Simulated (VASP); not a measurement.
## From an unnamed-code input to VASP: Li₂S (strained antifluorite)

Unnamed-code input

```yaml
crystal:
  lattice:
    - [-0.0755425616, 2.8452942237, 2.8452942237]
    - [2.8452942237, -0.0755425616, 2.8452942237]
    - [2.769751662, 2.769751662, 0.0]
  atoms:
    - { symbol: S, position: [0.0, 0.0, 0.0] }
    - { symbol: Li, position: [0.252895526, 0.252895526, 0.247104474] }
    - { symbol: Li, position: [0.747104474, 0.747104474, 0.752895526] }
kpoints:
  mp_grid: { grid: [8, 8, 8] }
  band_path:
    path:
      - [0.0, 0.0, 0.0]
      - [0.5, 0.0, 0.5]
      - [0.625, 0.25, 0.625]
      - [0.375, 0.375, 0.75]
      - [0.5, 0.5, 0.5]
      - [0.5, 0.25, 0.75]
      - [0.5, 0.5, 0.0]
    npoints: 1
hamiltonian:
  xc: r2scan
scf:
  occupations: { method: fixed }
  n_extra_bands: 4
output:
  forces: true
  stress: true
  eigenvalues: true
```

Question: Write VASP inputs for this cell and level of theory.

Answer: 

INCAR

```
METAGGA = R2SCAN
LREAL = .FALSE.
ALGO = Normal
IBRION = -1
NELM = 120
LCHARG = .TRUE.
LASPH = .TRUE.
NSW = 0
EDIFF = 1E-7
NBANDS = 13
PREC = Accurate
LELF = .TRUE.
ENCUT = 520
LWAVE = .FALSE.
ISIF = 2
ISMEAR = 0
SIGMA = 0.01
```

KPOINTS

```
KPOINTS created by Atomic Simulation Environment
0
Gamma
8 8 8
0 0 0
```

KPOINTS_OPT

```
special points
7
Reciprocal
0.0000000000 0.0000000000 0.0000000000 1
0.5000000000 0.0000000000 0.5000000000 1
0.6250000000 0.2500000000 0.6250000000 1
0.3750000000 0.3750000000 0.7500000000 1
0.5000000000 0.5000000000 0.5000000000 1
0.5000000000 0.2500000000 0.7500000000 1
0.5000000000 0.5000000000 0.0000000000 1
```

POSCAR

```
S  Li
 1.0000000000000000
    -0.0755425616250000    2.8452942236749998    2.8452942236756638
     2.8452942236749998   -0.0755425616250000    2.8452942236756638
     2.7697516620000000    2.7697516620000000   -0.0000000000486725
 S   Li
   1   2
Cartesian
  0.0000000000000000  0.0000000000000000 -0.0000000000000000
  1.3848758310126450  1.3848758310126450  1.4391243586867906
  4.1546274930373563  4.1546274930373563  4.2514640886158661
```

VASP ran with the recommended PBE PAW datasets (12 valence electrons in the cell). Other inputs would serve too.

Each program uses its own PAW datasets. VASP's cell holds 12 valence electrons and the unnamed code's 12. The unnamed code's stress includes a Pulay correction; VASP's doesn't.

Run time: the r2SCAN single point behind this (3 atoms in its input) took 4.5 min of wall time on one MPI rank of Intel Xeon Platinum 8488C. Launch command: `mpirun -np 1 vasp_std`. The host was shared with other jobs, which can slow a run.
